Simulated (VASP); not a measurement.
# BAs: RPA pressure from two volumes

BAs, F-43m (no. 216), 2 atoms in the cell. PBE, RPA total energies; PAW potentials As_GW, B_GW (PBE set).

k mesh of the exchange step: 10 × 10 × 10; Volumes (share of the given one): 0.97, 1.03; Procedure: DFT and exact exchange, then all-in-one ACFDT.

## Input

INCAR.step1:
```
SYSTEM = BAs
ISMEAR   = 0              ! smearing method
SIGMA    = 0.05           ! smearing width, eV
EDIFF    = 1E-8           ! SCF threshold, eV
PREC     = Accurate       ! precision mode
LASPH    = .TRUE.         ! aspherical terms in the spheres
LREAL    = .FALSE.        ! projectors in reciprocal space
LCHARG   = .FALSE.        ! write CHGCAR
ENCUT    = 500            ! plane-wave cutoff, eV
GGA      = PE             ! functional
LWAVE    = .TRUE.         ! write WAVECAR
ALGO     = Normal         ! electronic algorithm
KPAR     = 8             
```

INCAR.step2, as INCAR.step1 but for:
```
- LWAVE = .TRUE.
- ALGO = Normal
+ ALGO = Eigenval
+ NELM = 1
+ LWAVE = .FALSE.
+ PRECFOCK = Fast
+ LHFCALC = .TRUE.
+ AEXX = 1.0
+ ALDAC = 0.0
+ AGGAC = 0.0
+ HFRCUT = -1
```

INCAR.step3:
```
SYSTEM = BAs
ISMEAR   = 0              ! smearing method
SIGMA    = 0.05           ! smearing width, eV
EDIFF    = 1E-8           ! SCF threshold, eV
PREC     = Accurate       ! precision mode
LASPH    = .TRUE.         ! aspherical terms in the spheres
LREAL    = .FALSE.        ! projectors in reciprocal space
LCHARG   = .FALSE.        ! write CHGCAR
ENCUT    = 500            ! plane-wave cutoff, eV
GGA      = PE             ! functional
ALGO     = ACFDT          ! electronic algorithm
NOMEGA   = 16             ! frequency points
LWAVE    = .FALSE.        ! write WAVECAR
PRECFOCK = Fast         
ESF_SPLINES= .TRUE.        
```

KPOINTS.step1:
```
Automatic mesh
0
Gamma
  10 10 10
  0 0 0
```

KPOINTS.step3:
```
Automatic mesh
0
Gamma
  4 4 4
  0 0 0
```

POSCAR.step1:
```
BAs
1.0
    0.0000000000      2.3643720878      2.3643720878
    2.3643720878      0.0000000000      2.3643720878
    2.3643720878      2.3643720878      0.0000000000
As B
1 1
Direct
    0.7500000000      0.7500000000      0.7500000000
    0.0000000000      0.0000000000      0.0000000000
```

POSCAR.step4:
```
BAs
1.0
    0.0000000000      2.4121500529      2.4121500529
    2.4121500529      0.0000000000      2.4121500529
    2.4121500529      2.4121500529      0.0000000000
As B
1 1
Direct
    0.7500000000      0.7500000000      0.7500000000
    0.0000000000      0.0000000000      0.0000000000
```

Commands (each step's output is kept before the next begins):
```
cat potpaw_PBE.64/As_GW/POTCAR potpaw_PBE.64/B_GW/POTCAR > POTCAR
cp INCAR.step1 INCAR
cp KPOINTS.step1 KPOINTS
cp POSCAR.step1 POSCAR
mpirun -np 8 vasp_std > vasp.out
cp INCAR.step2 INCAR
mpirun -np 8 vasp_std > vasp.out
rm WAVECAR CHG
cp INCAR.step3 INCAR
cp KPOINTS.step3 KPOINTS
mpirun -np 8 vasp_std > vasp.out
rm WAVECAR CHG
cp INCAR.step1 INCAR
cp KPOINTS.step1 KPOINTS
cp POSCAR.step4 POSCAR
mpirun -np 8 vasp_std > vasp.out
cp INCAR.step2 INCAR
mpirun -np 8 vasp_std > vasp.out
rm WAVECAR CHG
cp INCAR.step3 INCAR
cp KPOINTS.step3 KPOINTS
mpirun -np 8 vasp_std > vasp.out
```

## Result

- RPA pressure (GPa): 0.9
- Volumes (Å³/atom): 13.217, 14.035
- Energy, smaller less larger volume (meV/atom): 4.5
- Pressure with exact exchange and no correlation (GPa): 1.8
- Pressure from correlation alone (GPa): -0.9
- Pressure in PBE (GPa): 3.4

The pressure is the energy difference between the two volumes (0.97 and 1.03 of the given one) over their difference.

VASP 6.6.1 took 497 s on 8 cores (AMD EPYC 7R43 (Zen 3)), a shared host.
